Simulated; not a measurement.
## Ag2S: settings compared

input.yaml:

```yaml
crystal:
  lattice:
    - [5.1102, 0.0, 0.0]
    - [0.0, 5.1102, 0.0]
    - [0.0, 0.0, 5.1102]
  atoms:
    - { symbol: S, position: [0.0, 0.0, 0.0] }
    - { symbol: S, position: [0.5, 0.5, 0.5] }
    - { symbol: Ag, position: [0.25, 0.25, 0.25] }
    - { symbol: Ag, position: [0.25, 0.75, 0.75] }
    - { symbol: Ag, position: [0.75, 0.75, 0.25] }
    - { symbol: Ag, position: [0.75, 0.25, 0.75] }
  symmetry: { tolerance: 0.0003 }
kpoints:
  mp_grid: { grid: [4, 4, 4], shift: [0, 0, 0] }
magnetization:
  spin_polarized: false
scf:
  occupations: { method: methfessel_paxton, width: 0.0168 }
hamiltonian:
  pseudopotentials: { kind: paw }
  xc: pbe
basis:
  ecutwfc: 420
output:
  forces: true
  stress: true
  eigenvalues: true
relax:
  max_steps: 40
  cell: {}
```

The command:

```bash
dft run input.yaml --threads 1 --pin off --max-ram 2560MiB --backend cpu --events-out ev --progress --plain --runs-dir out
```

Origin of the cell: a known structure type with other elements, at an estimated volume, so it need not be a known compound.

Output of this run (shortened):

```
Pseudopotentials: kind: paw
Pseudopotential: S, paw, valence charge 6, recommended cutoff 420 eV (normal), S.paw
Pseudopotential: Ag, paw, valence charge 19, recommended cutoff 420 eV (normal), Ag.paw
Functional definition: PBE
  exchange = pbe_x(kappa = kappa, mu = beta*pi^2/3)
  correlation = pbe_c(beta = beta)
Crystal: 6 atoms, lattice volume = 133.448 Å³
Basis set: ecut = 420 eV, 2553 PW (Γ), exchange–correlation on 72×72×72 points (8 copies of the dense FFT grid, shifted against one another)
Bands: 53, of which v1, the nominal top of the filled ones, is band 44 counted from 1 (43 counted from 0)
Symmetry: 48 space group operations
Space group: Pn-3m (ITA 224), of the structure as read, at distance tolerance 1.5e-3 Å
k-points: 10 of 64
[… 4 lines left out …]
Initial density: superposition of atomic densities (neutral atoms: chi_scale 0, normalization atom), corrected by the library's trained network
Functional: x = pbe(κ = 0.804, μ = 0.219515), c = pbe(β = 0.066725)
SCF iter   1: F=—  HF=-32165.746375 eV  Δρ=2.23e-3  dr2=9.74e-3
SCF iter   2: F=—  HF=-32165.745187 eV  S|Δr|=    0.00e0  Δρ=8.52e-4  dr2=1.60e-3  defer=27
SCF iter   3: F=—  HF=-32165.745245 eV  S|Δr|=    0.00e0  Δρ=2.82e-4  dr2=1.60e-4  defer=27
SCF iter   4: F=—  HF=-32165.745252 eV  S|Δr|=    0.00e0  Δρ=1.15e-4  dr2=2.10e-5  defer=27
SCF iter   5: F=—  HF=-32165.745590 eV  S|Δr|=    0.00e0  Δρ=3.38e-5  dr2=1.25e-6  defer=27
SCF iter   6: F=-32165.745591 eV  HF=-32165.745590 eV  S|Δr|=    0.00e0  Δρ=7.46e-6  dr2=6.45e-8
relax step   1: F+E_penalty+E_count = -32165.745591 eV  Δ(F+E_penalty+E_count) = +0.000e0 eV  max|allowed force component| = 2.313e-18 eV/Å  Δτ_max = 0.0000 Å  P = +13.548 GPa  Ω = 133.448 Å³ […]
relax step   2: F+E_penalty+E_count = -32166.639190 eV  Δ(F+E_penalty+E_count) = -8.936e-1 eV  max|allowed force component| = 2.159e-17 eV/Å  Δτ_max = 0.0000 Å  P = +2.889 GPa  Ω = 152.460 Å³ […]
relax step   3: F+E_penalty+E_count = -32166.706280 eV  Δ(F+E_penalty+E_count) = -6.709e-2 eV  max|allowed force component| = 1.253e-17 eV/Å  Δτ_max = 0.0000 Å  P = +0.788 GPa  Ω = 158.575 Å³ […]
relax step   4: F+E_penalty+E_count = -32166.712099 eV  Δ(F+E_penalty+E_count) = -5.819e-3 eV  max|allowed force component| = 7.710e-18 eV/Å  Δτ_max = 0.0000 Å  P = +0.073 GPa  Ω = 160.998 Å³ […]
relax step   5: F+E_penalty+E_count = -32166.712094 eV  Δ(F+E_penalty+E_count) = +4.685e-6 eV  max|allowed force component| = 1.195e-17 eV/Å  Δτ_max = 0.0000 Å  P = +0.002 GPa  Ω = 161.251 Å³ […]
relax step   6: F+E_penalty+E_count = -32166.717879 eV  Δ(F+E_penalty+E_count) = -5.785e-3 eV  max|allowed force component| = 1.079e-17 eV/Å  Δτ_max = 0.0000 Å  P = +0.016 GPa  Ω = 161.251 Å³  stress off target by 1.63e-2 GPa […]
SCF 6 converged in 7 iterations: F = -32166.717879 eV  dr2 = 1.18e-11
basis re-selected at this cell: Δ(F+E_penalty+E_count) = -5.785e-3 eV, ΔP = +0.014 GPa vs the last step (what re-selecting the basis moved, of the pressure what is left beyond the Pulay corre […]
SCF converged after 7 iterations
Stability not checked: this state was not tested for a lower state beside it, because cold or Methfessel-Paxton smearing, or corrected tetrahedra, fill the levels in a way that the test cannot read (fill_not_monotonic; […]
Free energy (F): -32166.717879 eV
Harris-Foulkes:  -32166.717879 eV  (|F-HF|=2.18e-11)
Internal energy: -32166.717879 eV  (E = F + TS)
E sigma→0 (E₀):  -32166.717879 eV
Fermi energy:    7.069395 eV
--- Per-component energies (eV) ---
  E_band       = -1646.371950
  E_kinetic    = 2323.527015
  E_local      = -13501.241087  (includes V_loc(G=0)·N_el)
  E_nonlocal   = 379.583523
  E_hartree    = 5961.263488
  E_xc         = -929.428935
  E_vxc        = -1108.287206  (∫ρ·V_xc dr)
  E_paw        = -16812.575891  (= ΣΔE_a)
  E_vpaw       = -1662.482258  (= ΣTr[D̂ρ^β])
  E_aug_tail   = 0.001253  (compensation charges beyond the density's cutoff)
  E_ewald      = -9587.847245
  E_smearing   = -0.000000  (= −TS)
  Σ components = -32166.717879   (vs F -32166.717879, Δ=0.00e0)
--- Forces (eV/Å), atoms counted from 1 ---
  atom   1  S      0.000000     0.000000    -0.000000
  atom   2  S     -0.000000    -0.000000    -0.000000
  atom   3  Ag    -0.000000     0.000000     0.000000
  atom   4  Ag     0.000000    -0.000000     0.000000
  atom   5  Ag     0.000000     0.000000     0.000000
  atom   6  Ag    -0.000000    -0.000000     0.000000
  max |Σ_I F_I| component: 1.16e-17 eV/Å
--- Stress (GPa, compression-positive) ---
        0.016253       0.000000      -0.000000
        0.000000       0.016253       0.000000
       -0.000000       0.000000       0.016253
  P = ⅓ Tr σ = 0.0163 GPa (0.163 kbar)
--- Relaxed structure (5 steps of the walk, 5 accepted, 1 SCFs on fresh bases) ---
  F+E_penalty+E_count = -32166.717879 eV   max|allowed force component| = 1.079e-17 eV/Å   (the final SCF, on the basis selected at the relaxed cell)
  cell:  # Å, volume = 161.2506 Å³
    - [5.442943, 0.0, 0.0]
    - [0.0, 5.442943, 0.0]
    - [0.0, 0.0, 5.442943]
  atoms:
    - { symbol: S, position: [0.0, 0.0, 0.0] }
    - { symbol: S, position: [0.5, 0.5, 0.5] }
    - { symbol: Ag, position: [0.25, 0.25, 0.25] }
    - { symbol: Ag, position: [0.25, 0.750000, 0.750000] }
    - { symbol: Ag, position: [0.750000, 0.750000, 0.25] }
    - { symbol: Ag, position: [0.750000, 0.25, 0.750000] }
```

The same input was run again with these changes:

1. `scf.occupations.method` methfessel_paxton → cold; `scf.occupations.width` 0.0168 → 0.005
2. `kpoints.mp_grid.shift` [0, 0, 0] → [0.5, 0.5, 0.5]
3. `basis.ecutwfc` 420 → "22.0 Ry"; `scf.initial_density.chi_scale` default → 0.3
4. `hamiltonian.hubbard` default → { sites: [{ species: Ag, l: d, u_eff: 4.0 }], double_counting: fll }; `hamiltonian.dispersion` default → d3bj

| run | end | SCF iterations | volume (Å³/atom) | max force component (eV/Å) | moment (μB) | ΔE(σ→0) (meV/atom) |
| --- | --- | --- | --- | --- | --- | --- |
| base | converged | 36 | 26.88 | 0.000 | – | 0 |
| 1 | converged | 36 | 26.88 | 0.000 | – | 0.00 |
| 2 | converged | 36 | 26.86 | 0.000 | – | -0.79 |
| 3 | converged | 81 | 26.93 | 0.000 | – | 84.98 |
| 4 | converged | 32 | 26.65 | 0.000 | – | – |

Energies are compared only where functional, datasets, charge and starting cell are the same.

Not properties of the system: run 3 (too coarse or loose: `basis.ecutwfc` = "22.0 Ry").

Caveats of the base run: the relaxation held the start's symmetry, so the end may be a saddle point.

Run 3: the cutoff lies below the datasets' advice.

Time of the base run: 15 s on 1 thread of Intel(R) Xeon(R) 6975P-C (Granite Rapids), with other jobs on the host, peak memory 0.44 GiB, from the program's own first density.
